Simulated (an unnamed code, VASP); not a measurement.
**Cross-check of AlN between VASP and the unnamed code**

One calculation is typed for both programs; each brings its own data sets. How far apart do they land? The cell is taken from a series of runs on this material, whose earlier steps may have relaxed, scaled, displaced or heated it; both programs get it as it stands.

Main program and level: unnamed code; plane waves, with VASP 6.6.1 beside it; HSE06.

### 1. The structure

It takes space group I-4m2 (No. 119, tetragonal). The conventional cell has a = 3.002 Å, b = 3.002 Å, c = 4.511 Å, α = 90.00°, β = 90.00°, γ = 90.00°. Al has 4 N at 1.88 Å nearest. Nearest to N lie 4 Al at 1.88 Å. Farther neighbours and most contacts between anions are not listed.

### 2. The unnamed code: single point, HSE06

The unnamed code runs on its PAW soft_1 files.

A single point takes one fixed geometry, so differences don't come from the geometry; what else differs is listed under the comparison.

Input file input.yaml:

```yaml
crystal:
  lattice:
    - [3.00234206, 0.0, 0.0]
    - [0.0, 3.00234206, 0.0]
    - [0.0, 0.0, 4.5113071168]
  atoms:
    - { symbol: Al, position: [0.0, 0.0, 0.0] }
    - { symbol: Al, position: [0.5, 0.5, 0.5] }
    - { symbol: "N", position: [0.5, 0.0, 0.75] }
    - { symbol: "N", position: [0.0, 0.5, 0.25] }
kpoints:
  mp_grid: { grid: [6, 6, 4] }
scf:
  occupations: { method: fermi_dirac, width: 0.02 }
hamiltonian:
  xc: hse06
  pseudopotentials: { kind: paw, paw: { folder: soft_1 } }
basis:
  ecutwfc: 600
output:
  forces: true
  stress: true
  write_density: true
  write_potential: true
  elf: true
  volumetric_format: npy
```

Command:

```bash
$ dft run input.yaml --threads 8 --pin off --max-ram 18432MiB --backend cpu --events-out ev --progress --plain --runs-dir out
```

Numbers of over 12 decimals in the logs are rounded to 6 here.

What it wrote:

```text
Warning: output.stress: scf.convergence.dr2_threshold = 1e-7 eV (the SCF's general default) is looser than the 4e-10 eV advised for a printed stress (1e-10 eV for each atom of the cell: 4). What an SCF threshold leaves in a stress goes as its square root, and in the free energy as the threshold itself, and one threshold admits the most on a small cell: [figures from the program's tests cut] Set scf.convergence.dr2_threshold to 4e-10 eV or tighter. The threshold is an SCF's pass mark: one that does not reach it within its budget of iterations ends unconverged, or closes short of it on a stop that the run arms, and scf.convergence.dr2_threshold's page says what that costs each kind of run
Warning: output.stress: scf.exx.energy_threshold = 1e-6 eV is looser than the 4e-8 eV advised for a stress under a hybrid functional (1e-8 eV for each atom of the cell: 4). Every SCF of the exchange loop can meet its threshold on dr2 while the loop round them stops early: no threshold on dr2 bounds what that leaves in the stress. Set scf.exx.energy_threshold to 4e-8 eV or tighter. The threshold is the loop's pass mark: a loop that does not reach it within its budget of cycles ends unconverged, and scf.exx.energy_threshold's page has the law
Engine: dft, aarch64-unknown-linux-gnu
Pseudopotentials: kind: paw
Pseudopotential: Al, paw, valence charge 3, recommended cutoff 420 eV (normal), soft_1/Al.paw
Pseudopotential: N, paw, valence charge 5, recommended cutoff 420 eV (normal), soft_1/N.paw
Functional definition: HSE06
  parameter a = 0.25
  parameter omega = 0.11/bohr
  exchange = pbe_x - a*pbe_x_sr(omega) + a*exact_x_sr(omega)
  correlation = pbe_c
Crystal: 4 atoms, lattice volume = 40.665 Å³
Basis set: ecut = 600 eV, 1327 PW (Γ), exchange–correlation on 48×48×80 points (8 copies of the dense FFT grid, shifted against one another)
Bands: 12, of which v1, the nominal top of the filled ones, is band 8 counted from 1 (7 counted from 0)
Symmetry: 16 space group operations
Space group: I-4m2 (ITA 119), of the structure as read, at distance tolerance 3.4e-5 Å
k-points: 30 of 144 (time reversal used)
Non-local potential: Al, projectors of the file, l = 0: 2, l = 1: 2, l = 2: 1
Non-local potential: N, projectors of the file, l = 0: 2, l = 1: 2, l = 2: 1
PAW form: soft (Blöchl's): semilocal exchange-correlation on the pseudo side does not see the compensation charge
PAW frozen core: Al, regenerated for the run's functional, and the local potential with it (the file was generated under x = pbe(κ = 0.804, μ = 0.219515), c = pbe(β = 0.066725))
PAW frozen core: N, regenerated for the run's functional, and the local potential with it (the file was generated under x = pbe(κ = 0.804, μ = 0.219515), c = pbe(β = 0.066725))
PAW one-centre angular grid: Al, 110 points (default); XC on 64 Gauss nodes
PAW one-centre angular grid: N, 110 points (default); XC on 64 Gauss nodes
Initial density: superposition of atomic densities (chi_scale 0.1, normalization cell, long waves kept (reshape's long-wave potential 0.00 eV rms))
Initial wavefunctions: pseudopotential atomic-orbital guess
Functional: x = pbe(κ = 0.804, μ = 0.219515), c = pbe(β = 0.066725), warm-up for x = pbe(κ = 0.804, μ = 0.219515) + 0.25 (exact − pbe) at short range (hse, ω = 0.207870 Å⁻¹), c = pbe(β = 0.066725); HSE06 as pw.x's `hse` composes it (authors' and Libxc's form: `xc: wpbeh`)
SCF iter   1: F=—  HF=-1851.326036 eV  |F-HF|=—  |Δ(HF+E_count)|=         —  Δρ=1.44e-1  dr2=1.01e1  ethr=1.00e-1  ⟨swp⟩=4.9  Hψ=1337  notcnv=0
preconditioner: auto → none  [insulator: Δε(μ)=5.502 eV  Ē_g=14.546 eV  σ=0.020 eV  W_gap=1.00  n_scr=6 (ndim 8)  ℏωp=23.3 eV  f_vac=0.000  D(μ)=0.00/eV (n_scr^D=0)]
iter 2 solved again at ethr=2.76e-3 eV; its pass at ethr=6.33e-2 eV (dr2=4.42e-1 eV) is discarded
SCF iter   2: F=—  HF=-1848.405460 eV  |F-HF|=—  |Δ(HF+E_count)|=    2.92e0  Δρ=3.68e-2  dr2=4.02e-1  ethr=2.76e-3  ⟨swp⟩=3.8  Hψ=1764  notcnv=0  defer=9
eigensolver tolerance schedule: the retry pair's looser diagonalisation over-reported the residual by 0.10 of it (diagonalisation noise at 0.10 of the residual, at the tolerance the schedule requests for it); recorded, not acted on — ethr = c·dr2/N_el stays at c = 1.0e-1
SCF iter   3: F=—  HF=-1848.320922 eV  |F-HF|=—  |Δ(HF+E_count)|=   8.45e-2  Δρ=1.42e-2  dr2=4.52e-2  ethr=2.51e-3  ⟨swp⟩=2.1  Hψ=728  notcnv=0  defer=4
SCF iter   4: F=-1848.316497 eV  HF=-1848.316534 eV  |F-HF|=3.67e-5  |Δ(HF+E_count)|=   4.39e-3  Δρ=7.72e-4  dr2=1.45e-4  ethr=2.82e-4  ⟨swp⟩=3.3  Hψ=797  notcnv=0  defer=15
SCF 1 stopped early in 4 iterations: F = -1848.316497 eV  dr2 = 1.45e-4
  greatest PAW one-centre occupation: 0.791 electrons in one spin orbital (limit 2), on the N atom at site 3 (counted from 0), in its partial waves of l = 0
Initial density: handed on by an earlier stage of this run
Initial wavefunctions: those handed on with the density
Functional: x = pbe(κ = 0.804, μ = 0.219515) + 0.25 (exact − pbe) at short range (hse, ω = 0.207870 Å⁻¹), c = pbe(β = 0.066725); HSE06 as pw.x's `hse` composes it (authors' and Libxc's form: `xc: wpbeh`)
Exchange kernel: α = 0.2500, screened, ω = 0.2079 Å⁻¹, Wigner–Seitz truncation, v(0) = 1042.4215 eV·Å³, q-mesh 6×6×4, nearest image of the exchange supercell L = 18.01 Å, pair-density grid 20×20×30, without the augmentation charges, whose exchange is taken in its separable form by FFT convolution over the k-point mesh (sized by the pseudopotential files, 24×24×40 at the most), smooth part of the exact exchange by density-matrix convolution
Frozen-core exchange: fock
SCF iter   1: F=—  HF=-1849.274465 eV  |F-HF|=—  |Δ(HF+E_count)|=         —  Δρ=6.93e-3  dr2=9.09e-3  ethr=9.05e-6  ⟨swp⟩=8.6  Hψ=1736  notcnv=1
preconditioner: auto → none  [insulator: Δε(μ)=4.325 eV  Ē_g=15.380 eV  σ=0.020 eV  W_gap=1.00  n_scr=6 (ndim 8)  ℏωp=23.3 eV  f_vac=0.000  D(μ)=0.00/eV (n_scr^D=0)]
SCF iter   2: F=—  HF=-1849.271129 eV  |F-HF|=—  |Δ(HF+E_count)|=   3.34e-3  Δρ=8.52e-4  dr2=6.71e-4  ethr=9.05e-6  ⟨swp⟩=3.1  Hψ=1002  notcnv=0  defer=2
SCF iter   3: F=—  HF=-1849.276024 eV  |F-HF|=—  |Δ(HF+E_count)|=   4.90e-3  Δρ=6.23e-4  dr2=1.55e-4  ethr=8.70e-7  ⟨swp⟩=4.3  Hψ=1253  notcnv=0  defer=4
SCF iter   4: F=—  HF=-1849.275983 eV  |F-HF|=—  |Δ(HF+E_count)|=   4.11e-5  Δρ=8.78e-5  dr2=1.05e-5  ethr=8.70e-7  ⟨swp⟩=2.0  Hψ=605  notcnv=0  defer=1
SCF iter   5: F=-1849.276035 eV  HF=-1849.276036 eV  |F-HF|=8.99e-7  |Δ(HF+E_count)|=   5.35e-5  Δρ=5.76e-5  dr2=1.70e-6  ethr=1.81e-8  ⟨swp⟩=4.1  Hψ=1097  notcnv=0  defer=4
SCF 2 stopped early in 5 iterations: F = -1849.276035 eV  dr2 = 1.70e-6
  greatest PAW one-centre occupation: 0.792 electrons in one spin orbital (limit 2), on the N atom at site 3 (counted from 0), in its partial waves of l = 0
hybrid outer 1: dexx = +5.871e-3 eV, tail = 7.06e-6 eV
Exchange kernel: α = 0.2500, screened, ω = 0.2079 Å⁻¹, Wigner–Seitz truncation, v(0) = 1042.4215 eV·Å³, q-mesh 6×6×4, nearest image of the exchange supercell L = 18.01 Å, pair-density grid 20×20×30, without the augmentation charges, whose exchange is taken in its separable form by FFT convolution over the k-point mesh (sized by the pseudopotential files, 24×24×40 at the most), smooth part of the exact exchange by density-matrix convolution
Frozen-core exchange: fock
SCF iter   1: F=—  HF=-1849.276011 eV  |F-HF|=—  |Δ(HF+E_count)|=         —  Δρ=2.89e-5  dr2=2.68e-7  ethr=2.21e-7  ⟨swp⟩=6.4  Hψ=1019  notcnv=0
preconditioner: auto → none  [insulator: Δε(μ)=4.370 eV  Ē_g=15.377 eV  σ=0.020 eV  W_gap=1.00  n_scr=6 (ndim 8)  ℏωp=23.3 eV  f_vac=0.000  D(μ)=0.00/eV (n_scr^D=0)]
SCF iter   2: F=—  HF=-1849.276011 eV  |F-HF|=—  |Δ(HF+E_count)|=   1.17e-8  Δρ=7.53e-6  dr2=1.80e-8  ethr=1.35e-9  ⟨swp⟩=3.0  Hψ=780  notcnv=0
SCF iter   3: F=-1849.276011 eV  HF=-1849.276011 eV  |F-HF|=9.58e-9  |Δ(HF+E_count)|=   7.33e-8  Δρ=5.56e-6  dr2=1.09e-8  ethr=6.00e-11  ⟨swp⟩=4.1  Hψ=1063  notcnv=0  defer=13
SCF 3 converged in 3 iterations: F = -1849.276011 eV  dr2 = 1.09e-8
  Residual-converged pass: ⟨swp⟩=2.3  Hψ=617  notcnv=0  max |occ|·‖R‖ = 2.4e-6 eV (tolerance 2.4e-6 eV)  dr2=1.10e-8  dr2_onsite=1.30e-9  max |Δocc| = 0.0e0
hybrid outer 2: dexx = +9.105e-8 eV, tail = 2.49e-8 eV, Δε = 1.46e-3 eV (about 1.12e-4 eV left of the loop's levels)
hybrid SCF converged: 2 outer / 8 inner (+4 warm-up), last move |dexx| = 9.10e-8 eV, tail = 2.49e-8 eV
Stability not checked: this state was not tested for a lower state beside it, because the functional holds exact exchange (a hybrid, or Hartree-Fock), whose exchange loop this test does not read (fock_operator; see scf.lower_state_search)
Free energy (F): -1849.276011 eV
Frozen-core exchange: fock
Harris-Foulkes:  -1849.276011 eV  (|F-HF|=9.58e-9)
Internal energy: -1849.276011 eV  (E = F + TS)
E sigma→0 (E₀):  -1849.276011 eV
Fermi energy:    8.612118 eV
--- Per-component energies (eV) ---
  E_band       = 11.567324
  E_kinetic    = 316.412078
  E_local      = -412.604500  (includes V_loc(G=0)·N_el)
  E_nonlocal   = 87.686712
  E_hartree    = 153.396062
  E_xc         = -161.314168
  E_vxc        = -172.940258  (∫ρ·V_xc dr)
  E_exx        = -36.039148  (= α·E_x^exact, valence–valence)
  E_paw        = -1198.334409  (= ΣΔE_a)
  E_vpaw       = -41.702885  (= ΣTr[D̂ρ^β])
  E_aug_tail   = 0.000052  (compensation charges beyond the density's cutoff)
  E_ewald      = -598.344701
  E_core_change = -0.133989  (= ΣΔE_core)
  E_smearing   = -0.000000  (= −TS)
  E_closure    = -0.000001  (closes the sum)
  Σ components = -1849.276011   (vs F -1849.276011, Δ=0.00e0)
--- Forces (eV/Å), atoms counted from 1 ---
  atom   1  Al    -0.00000000    -0.00000000     0.00000000
  atom   2  Al    -0.00000000    -0.00000000     0.00000000
  atom   3  N      0.00000000    -0.00000000     0.00000000
  atom   4  N      0.00000000     0.00000000     0.00000000
  max |Σ_I F_I| component: 1.11e-16 eV/Å
--- Stress (GPa, compression-positive) ---
        8.082615       0.000000      -0.000000
        0.000000       8.082615       0.000000
       -0.000000       0.000000      -2.326589
  P = ⅓ Tr σ = 4.6129 GPa (46.129 kbar)
--- Band table (eV; the first three rows and the last of 30) ---
  k-point 0: bands = ["-10.2858", "-7.5403", "0.5080", "4.7040", "4.7040", "6.1030", "6.3948", "6.3948", "11.0996", "12.0696"]
  k-point 1: bands = ["-9.9797", "-8.0872", "1.2680", "4.9146", "4.9146", "4.9737", "6.1015", "6.1015", "11.9044", "13.2288"]
  k-point 2: bands = ["-9.1418", "-9.1418", "2.9977", "2.9977", "5.4677", "5.4677", "5.4677", "5.4677", "13.6721", "13.6721"]
  k-point 29: bands = ["-7.2016", "-7.2016", "2.2694", "2.2694", "2.5328", "2.5328", "3.4222", "3.4222", "13.3727", "13.3727"]
  guard bands above this table: 2 of the run's 12 bands. The solve was not asked for them (output.publish_guard_bands: true or output.eigenvalues: true publishes all)
```

Together with a second run for the bands (not shown), it took 4.2 min on 8 threads of Arm Neoverse N1, shared host.

The column dr2 measures how far the density is from self-consistency, as an energy; F and HF (Harris–Foulkes) agree once it is small.

The run ends at a pressure of 4.61 GPa.

(Continued in part 2 of 2.)

[Lines on the potential files, build, host, timing and source positions are cut from VASP's logs without a mark.]

[Logs are printed without paths, hosts, clocks, repeated set-up lines and the standing remarks that a program may print on its own settings, such as how far it seeks lower states.]

[Hosts, paths, dates, database ids (printed as entryN), source tags and the programs' standing remarks are cut or masked in the printed files.]

[VASP runs that did not converge can be left out without a line of their own.]
